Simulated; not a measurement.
**Is this ZnCdSe2 structure stable?**

The structure comes from a generated guess, relaxed at this level; another structure or a mixture of phases may lie lower.

All numbers below come from DFT PBE, scalar-relativistic, plane waves, PAW. The final run on the 4-atom cell used 420 eV, a Γ-centred 6×6×6 mesh, 0.02 eV smearing and no spin polarisation.

```cif
data_structure
_symmetry_space_group_name_H-M 'P-4m2'
_symmetry_Int_Tables_number 115
_cell_length_a 4.1985
_cell_length_b 4.1985
_cell_length_c 6.0145
_cell_angle_alpha 90.000
_cell_angle_beta 90.000
_cell_angle_gamma 90.000
_cell_volume 106.02
loop_
_atom_site_label
_atom_site_type_symbol
_atom_site_symmetry_multiplicity
_atom_site_Wyckoff_symbol
_atom_site_fract_x
_atom_site_fract_y
_atom_site_fract_z
_atom_site_occupancy
Zn1 Zn 1 c 0.50000 0.50000 0.50000 1
Cd1 Cd 1 a 0.00000 0.00000 0.00000 1
Se1 Se 2 g 0.00000 0.50000 0.27295 1
```

The zero of energy is the elements' standard structures at the same level; no fitted shifts are applied.

Q: These tests were run: energy against the elements; phonons on a 2×2×1 q mesh. What do they show?

A:

| test | result |
| --- | --- |
| energy against the elements | −0.659 eV/atom |
| phonons on a 2×2×1 q mesh | no imaginary mode on the mesh, but the interpolation dips to 18i cm⁻¹ between its points |

It fails none of these tests outright. Other phases of the system weren't compared here, so this isn't yet thermodynamic stability. Undecided within the accuracy: phonons on a 2×2×1 q mesh.

The reference form of Se is held partly by dispersion forces, which this level lacks. The run for the phonons used a 6×6×6 k mesh.

Wall time of the runs, where recorded: PBE single point (4 atoms), 6.4 s; PBE cell relaxation (2 runs, 4 atoms), 28 to 83 s each; PBE phonon run, 21 min. They ran on one thread of Intel Xeon at 2.7 GHz. Launch command: `dft run input.yaml --threads 1 --pin off --max-ram 2560MiB --backend cpu --events-out ev --progress --plain --runs-dir out`. This isn't a like-for-like benchmark. The hosts were shared, and the program was a development build.
